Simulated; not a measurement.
SnI₂ built on the fluorite prototype, relaxed with r2SCAN, was run in a PAW code under altered settings. All numbers are computed, without spin polarisation but where a row says otherwise.

```xyz
3
Lattice="0.0000 3.9144 3.9144 3.9144 0.0000 3.9144 3.9144 3.9144 0.0000" Properties=species:S:1:pos:R:3 pbc="T T T"
Sn    0.0000    0.0000    0.0000
I     1.9572    1.9572    1.9572
I     5.8716    5.8716    5.8716
```

The base run's other keys:
```yaml
kpoints:
  mp_grid: { grid: [4, 4, 4] }
hamiltonian:
  xc: pbe
scf:
  occupations: { method: fixed }
  n_extra_bands: 4
```

It takes 7 iterations with 2397 plane waves at 420 eV and 8 k points, and leaves a mean stress of +0.35 GPa. The gap over this mesh is 1.444 eV. It ran on 4 threads of Arm Neoverse N1, on a shared host.

Outcomes, with energy and stress as changes against the base:
```csv
setting,outcome,ΔF (meV/atom),Δ mean stress (GPa),gap on the mesh (eV),iterations,wall time
basis.ecutwfc: 750,converged,-0.9,0.00,1.444,7,2.4 s
hamiltonian.xc: lda,converged,–,-2.75,1.292,7,1.3 s
basis.xc_grid: 3,converged,0.0,0.00,1.444,7,1.4 s
hamiltonian.pseudopotentials: nc (cutoff then 980 eV),converged,–,-0.01,1.442,7,3.4 s
scf.convergence.dr2_threshold: 1e-12,converged,0.0,0.00,1.443,10,1.5 s
scf.occupations: cold 0.05,converged,0.0,0.00,1.444,7,1.3 s
"kpoints.mp_grid.shift: [0, 0, 0.5]","converged, warned",-1.9,-0.03,1.859,7,1.4 s
basis.ecutrho_ratio: 8,converged,0.0,0.00,1.444,7,1.5 s
basis.ecutwfc: 350,"converged, warned",+2.4,+0.01,1.443,7,1.1 s
scf.mixing.preconditioner: none,converged,0.0,0.00,1.444,6,1.2 s
scf.occupations: fermi_dirac 0.001,converged,0.0,0.00,1.444,7,1.4 s
hamiltonian.xc: r2scan (cutoff then 500 eV),converged,–,-0.34,1.759,7,3.3 s
```
A dash marks a value that wasn't obtained or can't be compared. Stress is positive in compression. Its mean hides that meshes of lower symmetry stress the axes unequally. The base took 1.7 s.

- hamiltonian.xc: lda. The mean stress moves by -2.75 GPa and the gap on the mesh by -0.152 eV (to 1.292). It's another functional on the same cell, so totals aren't comparable.
- kpoints.mp_grid.shift: [0, 0, 0.5]. The free energy moves by -1.9 meV an atom, the mean stress by -0.03 GPa and the gap on the mesh by +0.415 eV (to 1.859). The mesh breaks the crystal's symmetry, so the stress, and any force that symmetry no longer fixes, lose it too. The gap changes mostly because other points are sampled; a mesh that misses a band edge overestimates it. Warned: symmetry narrowed by mesh.
- basis.ecutwfc: 350. 1807 plane waves in place of 2397. The free energy moves by +2.4 meV an atom, the mean stress by +0.01 GPa and the gap on the mesh by -0.001 eV (to 1.443). The basis is too small: these are errors of the cutoff. Warned: cutoff below recommended.
- hamiltonian.xc: r2scan. The cutoff follows the functional, from 420 to 500 eV. The mean stress moves by -0.34 GPa and the gap on the mesh by +0.316 eV (to 1.759). It's another functional on the same cell, so totals aren't comparable.

Within 1 meV an atom, 0.1 GPa and 0.005 eV of the base stay: basis.ecutwfc: 750; basis.xc_grid: 3; scf.convergence.dr2_threshold: 1e-12; scf.occupations: cold 0.05; basis.ecutrho_ratio: 8; scf.mixing.preconditioner: none; scf.occupations: fermi_dirac 0.001.

Spin-orbit coupling is left out, which matters wherever the heavy atoms make up the band edges.
